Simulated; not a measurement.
**Rb3NbS3 under compression: one row to predict**

It was reached by relaxing an invented guess, and it needn't be the stable form of this composition.

All numbers below come from DFT PBE, scalar-relativistic, plane waves, PAW. Settings of the last relaxation (7-atom cell): 420 eV, 6×6×6 k points, Gaussian smearing of 0.02 eV, no spin polarisation.

```cif
data_structure
_symmetry_space_group_name_H-M 'R3m:H'
_symmetry_Int_Tables_number 160
_cell_length_a 11.2431
_cell_length_b 11.2431
_cell_length_c 6.7873
_cell_angle_alpha 90.000
_cell_angle_beta 90.000
_cell_angle_gamma 120.000
_cell_volume 743.03
loop_
_atom_site_label
_atom_site_type_symbol
_atom_site_symmetry_multiplicity
_atom_site_Wyckoff_symbol
_atom_site_fract_x
_atom_site_fract_y
_atom_site_fract_z
_atom_site_occupancy
Rb1 Rb 9 b 0.80049 0.60099 0.73186 1
Nb1 Nb 3 a 0.00000 0.00000 0.89531 1
S1 S 9 b 0.76564 0.88282 0.90287 1
```

The cell was set to several volumes, with shape and atoms relaxed at each where symmetry leaves them free. Pressure is positive in compression, and energies count from the lowest row.

```csv
row,V (Å³/atom),P (GPa),ΔE (meV/atom),gap on mesh (eV)
1,31.136,2.07,24.2,0.97
2,32.198,1.41,12.9,0.98
3,33.259,?,?,?
4,34.321,0.43,1.5,0.96
5,35.382,0.02,0.0,0.95
6,36.444,-0.26,0.7,0.94
7,37.505,-0.50,3.2,0.92
8,38.921,-0.75,8.7,0.90
```

Question: Find B = −V·ΔP/ΔV from rows 4 and 6 and from rows 1 and 2, and from the two its slope B′ and its value B0 at zero pressure.

Answer: Rows 4 and 6 give −(34.321 + 36.444)/2 × (-0.26 − (0.43))/(36.444 − 34.321) = 11.5 GPa at a mean pressure of 0.08 GPa. Rows 1 and 2 give −(31.136 + 32.198)/2 × (1.41 − (2.07))/(32.198 − 31.136) = 19.7 GPa at a mean pressure of 1.74 GPa. So B′ = (19.7 − 11.5)/(1.74 − (0.08)) = 4.94 and B0 = 11.5 − 4.94 × (0.08) = 11.1 GPa. A third-order Birch–Murnaghan fit to all the energies gives B0 = 10.6 GPa and B′ = 6.0.

Question: Estimate the pressure and energy of row 3.

Answer: From row 5, V0 = 35.382 × (1 + (0.02)/11.1) = 35.446 Å³/atom. Murnaghan's form P = (B0/B′)·[(V0/V)^B′ − 1] gives (11.1/4.94) × [(35.446/33.259)^4.94 − 1] = 0.83 GPa; the computed pressure is 0.85 GPa, so the estimate is off by -0.02 GPa. The work of compression from row 4, with the mean of the two pressures, gives ΔE = 1.5 + (0.83 + 0.43)/2 × (34.321 − 33.259)/160.2 × 1000 = 5.7 meV/atom (1 eV/Å³ = 160.2 GPa); the computed value is 5.5 meV/atom.

Question: Fit the gap against pressure through the other rows and estimate it at the computed pressure of row 3.

Answer: Over the 7 rows the mean pressure is 0.3457 GPa and the mean gap is 0.946 eV. The sums of products of deviations are S_xx = 6.502 and S_xy = 0.1535, so the slope is 0.1535/6.502 = 0.02361 (r = 0.87, rms misfit 0.01 eV). At 0.85 GPa the line gives 0.946 + (0.02361) × (0.85 − 0.3457) = 0.96 eV. The computed value is 0.98 eV, so the line is off by -0.02 eV, no more than the largest miss among the fitted rows (0.02 eV). The rows follow a line poorly: the gap bends, or the lowest transition changes along the series.

Kohn–Sham gaps at this level usually fall short of measured ones. All volumes keep the k mesh of the relaxed cell. A later test with randomly moved atoms came back to the same energy, though modes that don't fit the test's cell weren't probed.

Wall time of the runs with 7 atoms in the input, where recorded: PBE cell relaxation (2 runs), 18 to 93 s each; PBE fixed-volume relaxation (7 runs), 94 s to 3.1 min each. They ran on one thread of AMD EPYC 7R43 (Zen 3). Launch command: `dft run input.yaml --threads 1 --pin off --max-ram 2560MiB --backend cpu --events-out ev --progress --plain --runs-dir out`. The times give a sense of scale, and aren't a controlled comparison. The hosts were shared, and the program was a development build.
